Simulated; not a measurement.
# Forms of Tl2Se: one energy to predict

Theory: DFT PBE, scalar-relativistic, plane waves, PAW. Settings: cutoff 420 eV, Γ-centred meshes spaced at most about 0.3 Å⁻¹, and about 0.25 Å⁻¹ or finer for metals (2π included), Gaussian smearing. No spin polarisation.

All energies are static (0 K, no zero-point motion). Rows are sorted by volume; energies count from the lowest form computed. Coordination counts Se atoms around Tl (those within 1.25 times the shortest such distance or 1.15 times the sum of covalent radii; the shortest distance is added where it is long for a bond; a slash parts the counts of unlike sites).

| row | form | source | atoms | coordination | V (Å³/atom) | gap on mesh (eV) | ΔE (meV/atom) |
| --- | --- | --- | --- | --- | --- | --- | --- |
| 1 | P4/nmm | invented | 6 | Tl 4 from 3.3 Å/1+4 | 32.7 | 0 | 72 |
| 2 | I4/mmm | invented | 3 | Tl 4 from 3.2 Å | 32.8 | 0.14 | 62 |
| 3 | anti-cadmium iodide type, P-3m1 | invented | 3 | Tl 3 | 35.4 | 0 | 1 |
| 4 | P6_3/mmc | invented | 6 | Tl 3 | 35.5 | 0 | 0 |
| 5 | anti-fluorite type, Fm-3m | invented | 3 | Tl 4 from 3.3 Å | 36.1 | 0.11 | ? |
| 6 | anti-3R molybdenite type, R3m | invented | 3 | Tl 3 | 36.2 | 0.09 | 5 |
| 7 | P4/mmm | invented | 3 | Tl 2 from 3.2 Å/4 | 38.6 | 0 | 322 |

The cell of row 5:

```
Tl Se
1.0
     0.00000    3.78331    3.78331
     3.78331    0.00000    3.78331
     3.78331    3.78331    0.00000
Tl Se
2 1
Direct
  0.25000 0.25000 0.25000
  0.75000 0.75000 0.75000
  0.00000 0.00000 0.00000
```

**Question.** How far above the lowest form does the open row lie?

**Answer.** 64 meV/atom, which puts it level, within the accuracy, with row 2 and below row 1. Counting Se atoms around Tl, row 5 has Tl 4 from 3.3 Å and the lowest form (row 4) has Tl 3.

An observed structure of this formula, if there is one, may be missing.

No dispersion correction is applied, so the spacing and binding between layers, chains or molecules are poorly described (P6_3/mmc, P-3m1, R3m, I4/mmm, P4/nmm), and this can change margins and order among such cells. Spin–orbit coupling, which can matter for Tl, is left out. Kohn–Sham gaps at this level usually fall short of measured ones. The missing spin–orbit coupling can work the other way here. The zero gap of P6_3/mmc, P-3m1, P4/nmm, P4/mmm may come from the functional, which often closes small gaps. Cells relaxed within their symmetry can be saddle points. Some candidate types were left out of the draw beforehand, so a known form may be missing.
